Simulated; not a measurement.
# CuSbSe2: properties at the relaxed cell

This session takes CuSbSe2 and sets out to relax it again with other functionals.

Program: an electronic-structure code. Level of theory: DFT PBE+D3(BJ), scalar-relativistic, plane waves, PAW. These are calculated values, not measurements.

1 further run of the same task is left out (set aside as unsound or not needed).

## (1) Starting point

The structure is orthorhombic, space group Pnma (No. 62). The conventional cell has a = 6.325 Å, b = 3.972 Å, c = 14.710 Å, α = 90.00°, β = 90.00°, γ = 90.00°. Cu (site symmetry m) has 4 Se at 2.38 to 2.40 Å in its first shell of neighbours. Sb (site symmetry m) has 3 Se at 2.63 to 2.74 Å in its first shell of neighbours. Se (site symmetry m) has 2 Cu at 2.38 to 2.40 Å and 2 Sb at 2.74 Å in its first shell of neighbours. Se (site symmetry m) has 2 Cu at 2.40 Å and 1 Sb at 2.63 Å in its first shell of neighbours.

Structure file:

```cif
data_structure
_symmetry_space_group_name_H-M 'P 1'
_symmetry_Int_Tables_number 1
_cell_length_a 6.3251
_cell_length_b 3.9720
_cell_length_c 14.7102
_cell_angle_alpha 90.000
_cell_angle_beta 90.000
_cell_angle_gamma 90.000
_cell_volume 369.57
loop_
_atom_site_label
_atom_site_type_symbol
_atom_site_fract_x
_atom_site_fract_y
_atom_site_fract_z
_atom_site_occupancy
Cu1 Cu 0.24602 0.75000 0.67100 1
Cu2 Cu 0.75398 0.25000 0.32900 1
Cu3 Cu 0.74602 0.75000 0.82900 1
Cu4 Cu 0.25398 0.25000 0.17100 1
Sb1 Sb 0.28116 0.75000 0.44625 1
Sb2 Sb 0.21884 0.25000 0.94625 1
Sb3 Sb 0.78116 0.75000 0.05375 1
Sb4 Sb 0.71884 0.25000 0.55375 1
Se1 Se 0.87797 0.25000 0.17492 1
Se2 Se 0.87736 0.75000 0.40407 1
Se3 Se 0.12203 0.75000 0.82508 1
Se4 Se 0.37797 0.25000 0.32508 1
Se5 Se 0.37736 0.75000 0.09593 1
Se6 Se 0.12264 0.25000 0.59593 1
Se7 Se 0.62264 0.25000 0.90407 1
Se8 Se 0.62203 0.75000 0.67492 1
```

It goes back to an entry of the Materials Project, which need not be the stable form.

It is the result of an earlier relaxation at this level (volume 23.10 Å³/atom; gap on the mesh: 0.44 eV).

## (2) Relaxing with PBEsol

Contents of input.yaml:

```yaml
crystal:
  lattice:
    - [6.3251210499, 0.0, 0.0]
    - [0.0, 3.9720163737, 0.0]
    - [0.0, 0.0, 14.7102311197]
  atoms:
    - { symbol: Cu, position: [0.2460204523, 0.75, 0.6710038951] }
    - { symbol: Cu, position: [0.7539795477, 0.25, 0.3289961049] }
    - { symbol: Cu, position: [0.7460204523, 0.75, 0.8289961049] }
    - { symbol: Cu, position: [0.2539795477, 0.25, 0.1710038951] }
    - { symbol: Sb, position: [0.2811550148, 0.75, 0.446251819] }
    - { symbol: Sb, position: [0.2188449852, 0.25, 0.946251819] }
    - { symbol: Sb, position: [0.7811550148, 0.75, 0.053748181] }
    - { symbol: Sb, position: [0.7188449852, 0.25, 0.553748181] }
    - { symbol: Se, position: [0.8779666268, 0.25, 0.1749182141] }
    - { symbol: Se, position: [0.8773550753, 0.75, 0.4040719836] }
    - { symbol: Se, position: [0.1220333732, 0.75, 0.8250817859] }
    - { symbol: Se, position: [0.3779666268, 0.25, 0.3250817859] }
    - { symbol: Se, position: [0.3773550753, 0.75, 0.0959280164] }
    - { symbol: Se, position: [0.1226449247, 0.25, 0.5959280164] }
    - { symbol: Se, position: [0.6226449247, 0.25, 0.9040719836] }
    - { symbol: Se, position: [0.6220333732, 0.75, 0.6749182141] }
basis:
  ecutwfc: 420
kpoints:
  mp_grid: { grid: [6, 10, 4] }
hamiltonian:
  xc: pbesol
scf:
  occupations: { method: gaussian, width: 0.02 }
output:
  forces: true
  stress: true
  eigenvalues: true
relax:
  adjacent_minimum: "off"
  f_tol: 0.005
  max_steps: 50
  cell: { stress_tol: 0.05 }
```

Command:

```console
$ dft run input.yaml --threads 8 --pin off --max-ram 22528MiB --backend cpu --events-out ev --progress --plain --runs-dir out
```

## (3) Relaxing with PBE

input.yaml, as its differences from that of step 2:

```diff
@@ -27,3 +27,3 @@
 hamiltonian:
-  xc: pbesol
+  xc: pbe
 scf:
```

## (4) Relaxing with LDA

input.yaml, as its differences from that of step 3:

```diff
@@ -27,3 +27,3 @@
 hamiltonian:
-  xc: pbe
+  xc: lda
 scf:
```

## (5) Relaxing with r2SCAN

input.yaml, as its differences from that of step 4:

```diff
@@ -23,3 +23,3 @@
 basis:
-  ecutwfc: 420
+  ecutwfc: 500
 kpoints:
@@ -27,3 +27,3 @@
 hamiltonian:
-  xc: lda
+  xc: r2scan
 scf:
```

(Steps that only read results are left out.)

What does the calculation give?

As calculated:

The volumes rise in the order LDA, PBEsol, PBE+D3(BJ), r2SCAN, PBE, over 10.2 %. Spin-orbit coupling is left out, which matters for the bands of Sb.

Wall-clock times with 16 atoms in the input, where recorded: PBE+D3(BJ) cell relaxation, 5.3 min; PBEsol cell relaxation, 5.5 min; LDA cell relaxation, 6.5 min; PBE cell relaxation, 7.4 min; r2SCAN cell relaxation, 13 min. They ran on 8 threads of Arm Neoverse V2 or Intel Xeon Platinum 8488C (Sapphire Rapids). Each time covers all that its run computed. The hosts were shared, so the times are rough. The program was a development build.
